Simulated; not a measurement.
**CdCl2: a single-point run**

The task is a single-point run on CdCl2. The structure is shown as the input types it.

Method: density functional or hybrid calculation with the settings of its input, plane waves (as first typed).

1 further run of the same task is left out (it didn't finish).

## 1. The structure to begin with

The structure is trigonal, space group R-3m (No. 166). The conventional cell has a = 3.832 Å, b = 3.832 Å, c = 17.471 Å, α = 90.00°, β = 90.00°, γ = 120.00°. Cd (site symmetry -3m) has 6 Cl at 2.64 Å as nearest neighbours. Cl (site symmetry 3m) is surrounded by 3 Cd at 2.64 Å.

Coordinates:

```cif
data_structure
_symmetry_space_group_name_H-M 'R-3m:H'
_symmetry_Int_Tables_number 166
_cell_length_a 3.8322
_cell_length_b 3.8322
_cell_length_c 17.4709
_cell_angle_alpha 90.000
_cell_angle_beta 90.000
_cell_angle_gamma 120.000
_cell_volume 222.19
loop_
_atom_site_label
_atom_site_type_symbol
_atom_site_symmetry_multiplicity
_atom_site_Wyckoff_symbol
_atom_site_fract_x
_atom_site_fract_y
_atom_site_fract_z
_atom_site_occupancy
Cd1 Cd 3 a 0.00000 0.00000 0.00000 1
Cl1 Cl 6 c 0.00000 0.00000 0.25114 1
```

## 2. The run

input.yaml

```yaml
crystal:
  lattice:
    - [1.9160779113, 1.1062480978, 5.8236454018]
    - [-1.9160779113, 1.1062480978, 5.8236454018]
    - [0.0, -2.2124961957, 5.8236454017]
  atoms:
    - { symbol: Cd, position: [0.0, 0.0, 0.0] }
    - { symbol: Cl, position: [0.2511434612, 0.2511434612, 0.2511434612] }
    - { symbol: Cl, position: [0.7488565388, 0.7488565388, 0.7488565388] }
kpoints:
  mp_grid: { grid: [6, 6, 6] }
hamiltonian:
  xc: pbesol
scf:
  occupations: { method: fixed }
  n_extra_bands: 4
  convergence: { dr2_threshold: 0.01 }
  max_iter: 55
output:
  forces: true
  stress: true
  eigenvalues: true
```

On the command line:

```
> dft run input.yaml --threads 4 --pin off --max-ram 3686MiB --backend cpu --events-out ev --progress --plain --runs-dir out
```

What happens when this is run?

The program finished normally, with warnings (force scf threshold loose, stress scf threshold loose). Its log warns: «scf.convergence.dr2_threshold = 1e-2 eV is looser than this run's default, which is 1e-7 eV or tighter. The error in the forces grows as the threshold's square root ...»

The threshold asked is loose, but the program put off the close and ended at dr2 = 9.5e-8, so little accuracy was lost here.

Run again and compare: delete scf.convergence.dr2_threshold (the default then holds).

Cost: of two timed runs behind this (inputs of 3 atoms), the shorter took 1.7 s of wall time and the longer 1.8 s, on 4 threads of Arm Neoverse N1. For example: PBEsol single point, 1.7 s. The hosts were shared, and the program was a development build.
